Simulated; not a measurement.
CdF2 (2H monolayer) at its r2SCAN geometry, run at 2 levels of theory. These are computed values for a spin-unpolarised cell that may be hypothetical; none is a measurement.

The PBE0 input:
```yaml
crystal:
  lattice:
    - [3.2840932981, 0.0, 0.0]
    - [-1.642046649, 2.8441082246, 0.0]
    - [0.0, 0.0, 28.5868290424]
  atoms:
    - { symbol: Cd, position: [0.3333333333, 0.6666666667, 0.3148303013] }
    - { symbol: F, position: [0.6666666667, 0.3333333333, 0.3580240169] }
    - { symbol: F, position: [0.6666666667, 0.3333333333, 0.2716365856] }
  periodic: [true, true, false]
kpoints:
  mp_grid: { grid: [6, 6, 1] }
  band_path:
    path:
      - [0.0, 0.0, 0.0]
      - [0.5, 0.0, 0.0]
      - [0.3333333333, 0.3333333333, 0.0]
      - [0.1875, 0.395833, 0.0]
    npoints: 1
hamiltonian:
  xc: pbe0
scf:
  occupations: { method: fixed }
  n_extra_bands: 4
output:
  forces: true
  stress: true
  eigenvalues: true
```

Main results, then, where recorded, the levels near the gap in eV from the Fermi energy (columns number the bands from 0), one row a point of the path (Γ, M, K, (0.188, 0.396, 0)):
```
Crystal: 3 atoms, lattice volume = 267.010 Å³
Symmetry: 12 space group operations
Space group: P-6m2 (ITA 187)
```
```
Basis set: ecut = 420 eV, 5327 PW (Γ)
Bands: 21, of which v1, the nominal top of the filled ones, is band 17 counted from 1 (16 counted from 0)
k-points: 7 of 36 (time reversal used)
Exchange kernel: α = 0.2500, full range, Wigner–Seitz truncation, v(0) = 15235.0642 eV·Å³, q-mesh 6×6×1
hybrid outer 1: dexx = +2.049e-2 eV, tail = 4.78e-5 eV
hybrid outer 2: dexx = +8.051e-7 eV, tail = 3.81e-8 eV, Δε = 3.32e-3 eV, ΔF = 5.93e-3 eV/Å
Free energy (F): -9874.250519 eV
Fermi energy:    -11.672550 eV
--- Forces (eV/Å), atoms counted from 1 ---
  atom   1  Cd      0.00000      0.00000      0.00000
  atom   2  F       0.00000      0.00000    -0.08704
  atom   3  F       0.00000      0.00000      0.08704
--- 2D stress c σ (N/m, compression-positive) ---
        0.662664       0.000000       0.000000
        0.000000       0.662664       0.000000
        0.000000       0.000000       0.000000
  P = ½ c Tr σ = 0.6627 N/m
```
```tsv
band_13	band_14	band_15	band_16	band_17	band_18	band_19
-0.437	-0.437	-0.408	-0.408	5.820	10.669	11.684
-1.650	-1.369	-0.112	-0.006	10.618	11.068	15.059
-1.683	-1.458	-0.191	0.000	11.456	11.523	15.687
-1.659	-1.434	-0.180	0.007	10.853	11.580	15.343
```

The PBE0 gap is indirect, 5.81 eV (k = (0.188, 0.396, 0) to Γ), below the direct gap of 6.23 eV at Γ.

Q: In the first input these blocks are replaced (the band path and keys that only write files left aside):
```yaml
hamiltonian:
  xc: r2scan0
```
What comes out?

A:
```
Basis set: ecut = 500 eV, 6675 PW (Γ)
Bands: 21, of which v1, the nominal top of the filled ones, is band 17 counted from 1 (16 counted from 0)
k-points: 7 of 36 (time reversal used)
Exchange kernel: α = 0.2500, full range, Wigner–Seitz truncation, v(0) = 15235.0642 eV·Å³, q-mesh 6×6×1
hybrid outer 1: dexx = +1.041e-2 eV, tail = 2.25e-5 eV
hybrid outer 2: dexx = +3.205e-7 eV, tail = 1.47e-8 eV, Δε = 3.62e-3 eV, ΔF = 3.69e-3 eV/Å
Free energy (F): -9887.165772 eV
Fermi energy:    -12.062438 eV
--- Forces (eV/Å), atoms counted from 1 ---
  atom   1  Cd      0.00000      0.00000      0.00000
  atom   2  F       0.00000      0.00000    -0.30662
  atom   3  F       0.00000      0.00000      0.30662
--- 2D stress c σ (N/m, compression-positive) ---
       -0.590171       0.000000       0.000000
        0.000000      -0.590171       0.000000
        0.000000       0.000000       0.000000
  P = ½ c Tr σ = -0.5902 N/m
```
```tsv
band_13	band_14	band_15	band_16	band_17	band_18	band_19
-0.437	-0.437	-0.408	-0.408	6.226	11.277	12.209
-1.642	-1.365	-0.109	-0.006	11.100	11.607	15.720
-1.669	-1.469	-0.191	-0.001	11.951	12.046	16.371
-1.647	-1.442	-0.179	0.007	11.343	12.112	16.001
```
With r2SCAN0 the valence top lies at k = (0.188, 0.396, 0) and the conduction bottom at Γ, 6.22 eV higher; the smallest vertical gap, at Γ, is 6.63 eV. With the atoms held, the mean in-plane stress is -0.6 N/m (compression positive). (The program warns that its thresholds are loose for a hybrid's stress.)

Totals of different functionals can't be compared.

Spin-orbit coupling is left out.

The meshes of the hybrids are coarse, so their gaps aren't converged to the digits shown.

Wall times with 3 atoms in the input: PBE band structure, 6.8 s on 2 threads; r2SCAN relaxation, 10 s on one NVIDIA H100 GPU, with 2 threads; r2SCAN0 single point, 22 s on one NVIDIA H100 GPU, with 2 threads; PBE relaxation, 32 s on one NVIDIA H100 GPU, with 2 threads; PBE0 single point, 39 s on one NVIDIA H100 GPU, with 2 threads. They ran on 2 threads of AMD EPYC 7R13 (Zen 3), plus one NVIDIA H100 GPU for 4 of the runs. Each time covers all that its run computed. The hosts were shared with other jobs. The program was a development build.
